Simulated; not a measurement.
Input

```yaml
crystal:
  lattice:
    - [2.9353115527, 0.0, 0.0]
    - [-1.4676557763, 2.5420543727, 0.0]
    - [0.0, 0.0, 9.3706249295]
  atoms:
    - { symbol: Ti, position: [0.0, 1.0, 0.0], spin: 1.0 }
    - { symbol: Ti, position: [0.0, 1.0, 0.5], spin: 1.0 }
    - { symbol: Ti, position: [0.3333333333, 0.6666666667, 0.25], spin: 1.0 }
    - { symbol: Ti, position: [0.6666666667, 0.3333333333, 0.75], spin: 1.0 }
hamiltonian:
  xc: pbe
  pseudopotentials:
    kind: paw
    paw:
      Ti: "pseudopotentials/Ti.paw"
basis:
  ecutwfc: 420
  fft_grid_basis: typed
kpoints:
  mp_grid: { grid: [16, 16, 5], shift: [0, 0, 0] }
magnetization:
  spin_polarized: true
scf:
  occupations: { method: fermi_dirac, width: 0.05 }
output:
  write_density: true
  write_potential: true
  elf: true
  volumetric_format: npy
```

Output

```
Engine: dft, aarch64-unknown-linux-gnu
Pseudopotentials: kind: paw
Pseudopotential: Ti, paw, valence charge 12, recommended cutoff 420 eV (normal) 
Functional definition: PBE
  parameter kappa = 0.804
  parameter beta = 0.06672455060314922
  exchange = pbe_x(kappa = kappa, mu = beta*pi^2/3)
  correlation = pbe_c(beta = beta)
Crystal: 4 atoms, lattice volume = 69.921 Å³
Basis set: ecut = 420 eV, 1375 PW (Γ)
Bands: 32, of which v1, the nominal top of the filled ones, is band 24 counted from 1 (23 counted from 0)
Symmetry: 24 space group operations
Space group: P63/mmc (ITA 194), of the structure as read, at distance tolerance 4.1e-5 Å
Magnetic group: BNS 194.263 (UNI 1493), of the structure as read, at distance tolerance 4.1e-5 Å
k-points: 90 of 1280
Non-local potential: Ti, projectors of the file, l = 0: 3, l = 1: 2, l = 2: 3, l = 3: 1
PAW form: soft (Blöchl's): semilocal exchange-correlation on the pseudo side does not see the compensation charge
PAW one-centre angular grid: Ti, 590 points (default); XC on 64 Gauss nodes
Initial density: superposition of atomic densities (chi_scale 0.1, normalization cell)
Starting moments: Σ|m| = 4 μB on 4 of 4 sites
Initial wavefunctions: pseudopotential atomic-orbital guess
Functional: x = pbe(κ = 0.804, μ = 0.2195149727645171), c = pbe(β = 0.06672455060314922)
SCF iter   1: F=—  HF=-10000.165286 eV  |F-HF|=—  |Δ(HF+E_count)|=         —  Δρ=7.26e-2 (↑7.26e-2 ↓2.96e-2)  dr2=2.46e0  dr2_m=1.44e0  M=0.626 μB ∫|m|=0.635 μB  β_m=0.30  ethr=3.10e-3  ⟨swp⟩=4.0  Hψ=19360  notcnv=0
Mixer restart at iter 1: flushing history
spin=Collinear: Kerker preconditioning applied to the charge; magnetization (m = ρ↑ − ρ↓) channel mixes plain (no charge-response kernel on spin).
SCF iter   2: F=—  HF=-9998.959352 eV  |F-HF|=—  |Δ(HF+E_count)|=    1.21e0  Δρ=4.92e-2 (↑4.92e-2 ↓2.40e-2)  dr2=9.86e-1  dr2_m=7.55e-1  M=0.539 μB ∫|m|=0.546 μB  β_m=0.61  ethr=3.10e-3  ⟨swp⟩=2.3  Hψ=9529  notcnv=0  defer=25
SCF iter   3: F=—  HF=-9998.468021 eV  |F-HF|=—  |Δ(HF+E_count)|=   4.91e-1  Δρ=7.98e-3 (↑5.61e-3 ↓7.98e-3)  dr2=1.34e-2  dr2_m=2.44e-2  M=0.186 μB ∫|m|=0.191 μB  β_m=0.78  ethr=2.05e-3  ⟨swp⟩=2.8  Hψ=10396  notcnv=0  defer=25
SCF iter   4: F=—  HF=-9998.519355 eV  |F-HF|=—  |Δ(HF+E_count)|=   5.13e-2  Δρ=7.04e-4 (↑7.04e-4 ↓6.55e-4)  dr2=2.92e-4  dr2_m=1.74e-4  M=0.043 μB ∫|m|=0.049 μB  β_m=0.88  ethr=2.80e-5  ⟨swp⟩=2.2  Hψ=12094  notcnv=0  defer=3
SCF iter   5: F=—  HF=-9998.519735 eV  |F-HF|=—  |Δ(HF+E_count)|=   3.80e-4  Δρ=3.90e-4 (↑3.02e-4 ↓3.90e-4)  dr2=4.38e-5  dr2_m=6.76e-5  M=0.021 μB ∫|m|=0.028 μB  β_m=0.94  ethr=6.09e-7  ⟨swp⟩=2.1  Hψ=10991  notcnv=0  defer=3
...
SCF converged after 13 iterations
Magnetization: -0.0000 μB (24.0000 up, 24.0000 down)
Absolute magnetization: 0.0000 μB (∫|ρ↑−ρ↓|, with the PAW one-centre terms)
Spin contamination: 0.0000 ħ² per cell (⟨S²⟩ above its minimum at these occupations)
Per-site moments (μB) at R_I (Å): [(1.4848969573821165e-6, 1.192692672775581), (1.484896957390503e-6, 1.192692672775581), (-3.6277968424492472e-6, 1.192692672775581), (-3.627796842342543e-6, 1.192692672775581)]
Free energy (F): -9998.519783 eV
Harris-Foulkes:  -9998.519783 eV  (|F-HF|=2.11e-10)
Internal energy: -9998.470029 eV  (E = F + TS)
E sigma→0 (E₀):  -9998.494906 eV
Entropy (-TS):   -0.049754 eV (-12.438 meV/atom)
Fermi energy:    13.205925 eV
--- Per-component energies (eV) ---
  E_band       = -634.981971
  E_kinetic    = 1088.852508
  E_local      = -3264.194954  (includes V_loc(G=0)·N_el)
  E_nonlocal   = 32.046593
  E_hartree    = 1339.414324
  E_xc         = -389.614928
  E_vxc        = -487.402557  (∫ρ·V_xc dr)
  E_paw        = -4190.098150  (= ΣΔE_a)
  E_vpaw       = -683.112420  (= ΣTr[D̂ρ^β])
  E_aug_tail   = 0.000467  (compensation charges beyond the density's cutoff)
  E_ewald      = -4614.875890
  E_smearing   = -0.049754  (= −TS)
  E_closure    = 0.000000  (closes the sum)
  Σ components = -9998.519783   (vs F -9998.519783, Δ=0.00e0)
--- Band table (eV; the first three rows and the last of 180) ---
  k-point 0 ↑: bands = ["-43.5492", "-43.4913", "-43.4764", "-43.4177", "-20.1182", "-19.7997", "-19.7619", "-19.5263", "-19.5263", "-19.4958", "-19.4958", "-19.4526", "-19.4526", "-19.4298", "-19.4217", "-19.4217", "7.1062", "8.9165", "8.9506", "10.6079", "13.3111", "13.3352", "13.8635", "13.8635", "13.9314", "13.9314", "13.9643", "14.1417", "14.2519", "14.2519", "14.3823", "14.3823"]
  k-point 1 ↑: bands = ["-43.5461", "-43.5054", "-43.4623", "-43.4209", "-20.1020", "-19.8879", "-19.6724", "-19.5242", "-19.5242", "-19.5003", "-19.5003", "-19.4480", "-19.4480", "-19.4473", "-19.4238", "-19.4238", "7.1895", "8.3411", "9.5355", "10.5613", "13.2215", "13.5193", "13.8248", "13.8892", "13.8892", "13.9603", "13.9603", "14.0914", "14.2068", "14.2068", "14.3293", "14.3293"]
  k-point 2 ↑: bands = ["-43.5370", "-43.5229", "-43.4446", "-43.4302", "-20.0550", "-19.9812", "-19.5757", "-19.5183", "-19.5183", "-19.5095", "-19.5095", "-19.4978", "-19.4388", "-19.4388", "-19.4299", "-19.4299", "7.4346", "7.8272", "10.0502", "10.3933", "13.2830", "13.5244", "13.7454", "13.9500", "13.9590", "13.9590", "14.0157", "14.0157", "14.1349", "14.1349", "14.2115", "14.2115"]
  k-point 89 ↓: bands = ["-43.4109", "-43.4104", "-43.3946", "-43.3941", "-19.9482", "-19.9214", "-19.9184", "-19.9003", "-19.8082", "-19.7804", "-19.7707", "-19.7393", "-19.6423", "-19.6008", "-19.5644", "-19.5631", "11.7580", "11.7651", "11.8646", "11.8885", "12.0569", "12.0614", "12.1878", "12.1979", "13.2173", "13.2177", "13.3019", "13.3712", "14.8236", "14.8408", "15.5472", "15.5914"]
```

A run of the calculation behind this (4 atoms in its input) took 19 s on 2 threads of Arm Neoverse V1, with a peak memory of 0.58 GiB. The command was `dft run input.yaml --threads 2 --pin off --max-ram 6144MiB --backend cpu --events-out ev --progress --plain --runs-dir out`. The host was shared, so the time is rough. The program was a development build.
